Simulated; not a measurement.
The elements of this relaxed trial crystal are hidden behind letters.

```
lattice vectors (Å)
   5.3769    0.0000    0.0000
   0.0000    5.3769    0.0000
   0.0000    0.0000   10.2323
fractional positions
X 0.0000 0.0000 0.4307
Z 0.0000 0.0000 0.0349
Q 0.0000 0.5000 0.1719
Q 0.5000 0.0000 0.1719
Q 0.0000 0.0000 0.7687
Q 0.5000 0.5000 0.5056
```

Computed with DFT PBE, scalar-relativistic, plane waves, PAW. Plane waves to 420 eV, a 6×6×4 mesh through Γ for the 6-atom cell and 0.10 eV Gaussian smearing; no spin polarisation.

| Quantity | Value |
| --- | --- |
| Space group | P4mm (No. 99) |
| Conventional cell | a = 5.377 Å, c = 10.232 Å |
| Volume per atom | 49.30 Å³ |
| Density | 4.75 g/cm³ |
| Energy over the elements | −0.86 eV/atom |
| Gap on the 6×6×4 mesh of the 6-atom cell | 0 eV (a metal) |

Energies are uncorrected and count from the elements' standard states at the same level.

**Question.** X is an s-block element of period 6, Z is a d-block element of period 6 and Q is a p-block element of period 5. Which elements are they?

**Answer.** X = Ba, Z = Hg, Q = I, so the formula is BaHgI4. Density times volume gives a mean mass of 4.75 × 49.30/1.6605 = 141.0 u per atom, and this set has 140.9 u. Around Ba lie 1 I at 3.46 Å, 8 I at 3.77–3.88 Å and 1 Hg at 4.05 Å; around Hg lie 1 I at 2.72 Å, 4 I at 3.03 Å and 1 Ba at 4.05 Å; around I on a site of symmetry 2mm lie 2 Hg at 3.03 Å, 2 Ba at 3.77 Å, 4 I at 3.80 Å and 2 I at 4.35 Å; 2 more sites not described. Other sets within the hints have nearly the same mass, so mass alone doesn't settle it; this one was computed.

These runs have no spin–orbit coupling, which can matter for Hg and I. A structure relaxed within its symmetry needn't be a true minimum. Another cell of the same search, in P1, lies 171 meV/atom lower, so this cell isn't the stable form at this level.

Cost: 4 of the runs behind this (PBE cell relaxation; inputs of 6 atoms) took 65 s to 5.4 min of wall time each, on 1 to 4 threads of Arm Neoverse V1. Launch command of the longest: `dft run input.yaml --threads 4 --pin off --max-ram 10240MiB --backend cpu --events-out ev --progress --plain --runs-dir out`. The hosts were shared, so the times are rough. The program was a development build.
